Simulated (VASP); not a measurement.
Set up this calculation in VASP 6.6.1, as the native input.

| Quantity | Value |
| --- | --- |
| Task | single point |
| Functional | PBE |
| Potentials or basis | VASP PAW PBE potentials, release 64 (Pd) |
| Cutoff | 520 eV |
| k mesh | 16 × 16 × 3 |
| Occupations | methfessel-paxton, width 0.1 eV |
| Spin | non-collinear spin, zero start, spin-orbit coupling |
| Dipole correction | no |
| Further INCAR settings | ALGO = Normal; EDIFF = 1e-06 |

The structure of Pd (an interface model) lies in POSCAR:

```
Pd                                      
1.0
    2.7849541900      0.0000000000      0.0000000000
   -1.3924771500      2.4118411400      0.0000000000
    0.0000000000      0.0000000000     25.0804102723
  Pd            
    11
Direct
     0.0000000000000000    0.0000000000000000    0.0004520398767542
     0.3333330000000032    0.6666669999999968    0.0916869839580407
     0.6666669999999968    0.3333330000000032    0.1822872192779979
     0.0000000000000000    0.0000000000000000    0.2730124936961729
     0.3333330000000032    0.6666669999999968    0.3637347366433137
     0.6666669999999968    0.3333330000000032    0.4545454399999969
     0.0000000000000000    0.0000000000000000    0.5453561333566862
     0.3333330000000032    0.6666669999999968    0.6360783763038272
     0.6666669999999968    0.3333330000000032    0.7268036507220019
     0.0000000000000000    0.0000000000000000    0.8174038860419591
     0.3333330000000032    0.6666669999999968    0.9086388301232459
```

The cell was built by a generator and needn't be a form met in nature.

The input as run:

INCAR

```
PREC = Accurate ; ENCUT = 520
EDIFF = 1E-6 ; ISMEAR = 1
SIGMA = 0.1 ; LREAL = False
LASPH = True ; NELM = 100
ALGO = Normal ; ISIF = 2
LWAVE = False ; LCHARG = True
MAGMOM = 0 0 0 0 0 0 0 0 0 0 0 0 0 0 0 0 0 0 0 0 0 0 0 0 0 0 0 0 0 0 0 0 0 ; LORBIT = 11
LSORBIT = True ; GGA_COMPAT = False
LMAXMIX = 4 ; GGA = PE
LVHAR = True ; KPAR = 8
```

KPOINTS

```
Automatic mesh
0
Gamma
  16 16 3
```

Potentials or basis: VASP PAW PBE potentials, release 64 (Pd).

The run is started by

```console
$ cat potpaw_PBE.64/Pd/POTCAR > POTCAR
$ mpirun -np 8 vasp_ncl > vasp.out
```

Results of the run:

* Pressure: 0.0 GPa
* Largest force: 0.010 eV/Å
* Net moment: 0.00 μB per cell
* Valence electrons inside the program's atomic spheres: Pd 9.36, 9.37

Run time: 18 min on 8 MPI ranks on AMD EPYC 9R45 96-Core Processor (Zen 5) (shared host), peak memory 2.4 GiB a rank.
